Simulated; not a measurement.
## HCl4 (I4/mmm)

The calculation used DFT PBE+D3(BJ), scalar-relativistic, plane waves, PAW.

Plane waves to 420 eV, a k mesh through Γ of 10×10×10 on the computed 5-atom cell and Gaussian smearing (0.10 eV); no spin polarisation.

The structure is relaxed at this level of theory with its symmetry kept, and needn't be the ground state of this composition.

Space group I4/mmm (No. 139), tetragonal, a = 5.142 Å, c = 7.808 Å. H has 2 Cl at 1.51 Å and 4 Cl at 2.57 Å; Cl on a site of symmetry mmm is surrounded by 2 H at 2.57 Å and 4 Cl at 2.98 Å; Cl on a site of symmetry 4mm has 1 H at 1.51 Å and 5 Cl at 2.98–3.02 Å.

```json
{
 "Volume per atom": "139.3 bohr³",
 "Kohn–Sham band gap": "none (metal)",
 "Density of states at the Fermi level": "8.6 states/eV per cell",
 "Orbital (Löwdin) character within 0.5 eV of the Fermi level": "Cl 3p 100 %",
 "Bader charge by site (e)": "H (1 in the cell) 0.41, Cl (2 in the cell) -0.10, Cl (2 in the cell) -0.11"
}
```

Spin polarisation was left out, and a magnetic state may lie lower.

The cell was found from a structure generator's guess, not taken from experiment. Löwdin shares on free-atom orbitals overweight diffuse shells.

Wall-clock times with 5 atoms in the input, where recorded: PBE+D3(BJ) cell relaxation, 73 s; PBE+D3(BJ) single point, 2.2 min. They ran on one thread of Intel Xeon at 2.5 GHz (Skylake/Cascade Lake). This isn't a like-for-like benchmark. The hosts were shared, so the times are rough. The program was a development build.
